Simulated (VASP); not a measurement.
# MgO, relaxation of the cell: which settings are enough?

MgO, Fm-3m (no. 225), 2 atoms in the cell. HSE06; PAW potentials Mg, O (PBE set). VASP 6.6.1.

Wanted: cell volume within 0.2 %; lattice lengths within 0.1 %; shortest distances from each atom, periodic images included within 0.005 Å.

What the run is for: cell.

The series start from Plane-wave cutoff (eV): 600; k-point mesh: 6 × 6 × 6; Relaxation passes: 2; Ionic threshold (EDIFFG): -0.005; FFT grid for exact exchange (PRECFOCK): Normal. Each series keeps the choices made before it, and each single choice may use up half of a tolerance. Times cover all steps of a run.

## Plane-wave cutoff (eV)

| Plane-wave cutoff (eV) | Cell volume (Å³) | Lattice lengths, largest deviation against the largest value | Shortest distances from each atom, periodic images included, largest deviation (Å) | Time (s) |
|---|---|---|---|---|
| 400 | 18.03 | 0.81 % | 0.0170 | 374 |
| 520 | 18.51 | 0.052 % | 0.0011 | 404 |
| 600 | 18.48 | 0.0034 % | 0.0001 | 368 |
| 720 (reference) | 18.48 | 0 % | 0.0000 | 541 |

Chosen: 600, the loosest value from which every tighter one stays within half of the tolerance.

## k-point mesh

| k-point mesh | Cell volume (Å³) | Lattice lengths, largest deviation against the largest value | Shortest distances from each atom, periodic images included, largest deviation (Å) | Time (s) |
|---|---|---|---|---|
| 4 × 4 × 4 | 18.48 | 0.00034 % | 0.0000 | 101 |
| 6 × 6 × 6 | 18.48 | 0.00034 % | 0.0000 | 368 |
| 8 × 8 × 8 (reference) | 18.48 | 0 % | 0.0000 | 1628 |

Chosen: 4 × 4 × 4.

## Relaxation passes

| Relaxation passes | Cell volume (Å³) | Lattice lengths, largest deviation against the largest value | Shortest distances from each atom, periodic images included, largest deviation (Å) | Time (s) |
|---|---|---|---|---|
| 1 | 18.48 | 0 % | 0.0000 | 78 |
| 2 (reference) | 18.48 | 0 % | 0.0000 | 101 |

Chosen: 1.

## Ionic threshold (EDIFFG)

| Ionic threshold (EDIFFG) | Cell volume (Å³) | Lattice lengths, largest deviation against the largest value | Shortest distances from each atom, periodic images included, largest deviation (Å) | Time (s) |
|---|---|---|---|---|
| -0.05 | 18.44 | 0.062 % | 0.0013 | 45 |
| -0.02 | 18.44 | 0.062 % | 0.0013 | 45 |
| -0.01 | 18.49 | 0.025 % | 0.0005 | 64 |
| -0.005 | 18.48 | 0 % | 0.0000 | 78 |
| -0.002 (reference) | 18.48 | 0 % | 0.0000 | 81 |

Chosen: -0.01.

## FFT grid for exact exchange (PRECFOCK)

| FFT grid for exact exchange (PRECFOCK) | Cell volume (Å³) | Lattice lengths, largest deviation against the largest value | Shortest distances from each atom, periodic images included, largest deviation (Å) | Time (s) |
|---|---|---|---|---|
| Fast | 18.49 | 0.00034 % | 0.0000 | 39 |
| Normal | 18.49 | 0.00067 % | 0.0000 | 64 |
| Accurate (reference) | 18.49 | 0 % | 0.0000 | 126 |

Chosen: Fast.

A joint check of all choices isn't shown.

## The input

INCAR.step1:
```
SYSTEM = MgO
ISMEAR = 0 ; SIGMA = 0.03
LWAVE = .TRUE. ; LCHARG = .FALSE.
PREC = Accurate ; LASPH = .TRUE.
LREAL = .FALSE. ; ALGO = Normal
EDIFF = 1E-5 ; NELM = 120
GGA_COMPAT = .FALSE. ; ISIF = 2
ENCUT = 600 ; EFERMI = MIDGAP
GGA = PE ; KPAR = 4
EDIFFG = -0.01
```

INCAR.step2, as INCAR.step1 but for:
```
- EDIFF = 1E-5
- ISIF = 2
+ LHFCALC = .TRUE.
+ HFSCREEN = 0.2
+ NSW = 80
+ EDIFF = 1E-7
+ IBRION = 2
+ ISIF = 3
+ NELMIN = 4
+ PRECFOCK = Fast
```

INCAR.step3, as INCAR.step2 but for:
```
- LWAVE = .TRUE.
- NSW = 80
- IBRION = 2
- ISIF = 3
- EDIFFG = -0.01
- NELMIN = 4
+ LWAVE = .FALSE.
+ ISIF = 2
```

KPOINTS:
```
Automatic mesh
0
Gamma
  4 4 4
  0 0 0
```

POSCAR.step1:
```
MgO
1.0
    0.0000000000      2.0970013927      2.0970013927
    2.0970013927      0.0000000000      2.0970013927
    2.0970013927      2.0970013927      0.0000000000
Mg O
1 1
Direct
    0.0000000000      0.0000000000      0.0000000000
    0.5000000000      0.5000000000      0.5000000000
```

Commands (each step's output is kept before the next begins):
```
cat potpaw_PBE.64/Mg/POTCAR potpaw_PBE.64/O/POTCAR > POTCAR
cp INCAR.step1 INCAR
cp POSCAR.step1 POSCAR
mpirun -np 4 vasp_std > vasp.out
cp INCAR.step2 INCAR
mpirun -np 4 vasp_std > vasp.out
cp CONTCAR POSCAR
cp INCAR.step3 INCAR
mpirun -np 4 vasp_std > vasp.out
```

The chosen input took VASP 6.6.1 39 s on 4 cores (Intel Xeon Platinum 8488C (Sapphire Rapids)), a shared host.

## An input that fails: cutoff far too low, on coarse grids (PREC = Low)

It runs to its end, but against the unchanged starting input it is off by 19 % in the cell volume, 6.9 % in the lattice lengths, 0.1439 Å in the shortest distances from each atom, periodic images included.

Changes against the starting input:
```
(all steps)
- PREC = Accurate
- NELM = 120
- ENCUT = 600
+ PREC = Low
+ NELM = 76
+ ENCUT = 280
```
